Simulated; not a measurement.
The calculation used DFT PBE, scalar-relativistic, plane waves, PAW. Plane waves to 420 eV, an 8×8×4 mesh through Γ for the 8-atom cell and 0.02 eV Gaussian smearing; no spin polarisation.

Formation energies are uncorrected and refer to the elements' standard structures at the same level (N₂ as a molecule).

Problem. Give a relaxed trial structure of a tetragonal semiconductor made of Ga, In and N, with a gap near 0.7 eV, a formation energy near −0.26 eV/atom and about 13 Å³ per atom, in a cell of 8 atoms.

Solution. InGa3N4, space group P-4m2 (No. 115). In has 4 N at 2.15 Å; Ga on a site of symmetry 2mm has 4 N at 1.98–1.99 Å; Ga on a site of symmetry -4m2 is surrounded by 4 N at 1.98 Å; around N on its first site lie 2 Ga at 1.98 Å and 2 In at 2.15 Å; 1 more site not described.

```yaml
crystal:
  lattice:
    - [3.29411, 0.00000, 0.00000]
    - [0.00000, 3.29411, 0.00000]
    - [0.00000, 0.00000, 9.39751]
  atoms:
    - { symbol: In, position: [0.00000, 0.00000, 0.00000] }
    - { symbol: Ga, position: [0.50000, 0.50000, 0.26405] }
    - { symbol: Ga, position: [0.00000, 0.00000, 0.50000] }
    - { symbol: Ga, position: [0.50000, 0.50000, 0.73595] }
    - { symbol: N, position: [0.50000, 0.00000, 0.14743] }
    - { symbol: N, position: [0.00000, 0.50000, 0.38215] }
    - { symbol: N, position: [0.50000, 0.00000, 0.61785] }
    - { symbol: N, position: [0.00000, 0.50000, 0.85257] }
```

The volume per atom is 12.75 Å³ and the density is 6.19 g/cm³. The formation energy is −0.262 eV/atom and the gap on the 8×8×4 mesh of the 8-atom cell is 0.74 eV.

The cell was found from a structure generator's guess, not taken from experiment. Other answers may fit too; this one was computed.

Kohn–Sham gaps at this level usually fall short of measured ones. Symmetry constrained the relaxation, so the result can be a saddle point.

Wall time of the runs with 8 atoms in the input, where recorded: PBE single point (2 runs), 16 to 56 s each; PBE cell relaxation (2 runs), 1.8 to 2 min each. They ran on one thread of Intel Xeon at 2.5 GHz (Skylake/Cascade Lake). Launch command: `dft run input.yaml --threads 1 --pin off --max-ram 2560MiB --backend cpu --events-out ev --progress --plain --runs-dir out`. The times give a sense of scale, and aren't a controlled comparison. The hosts were shared with other jobs. The program was a development build.
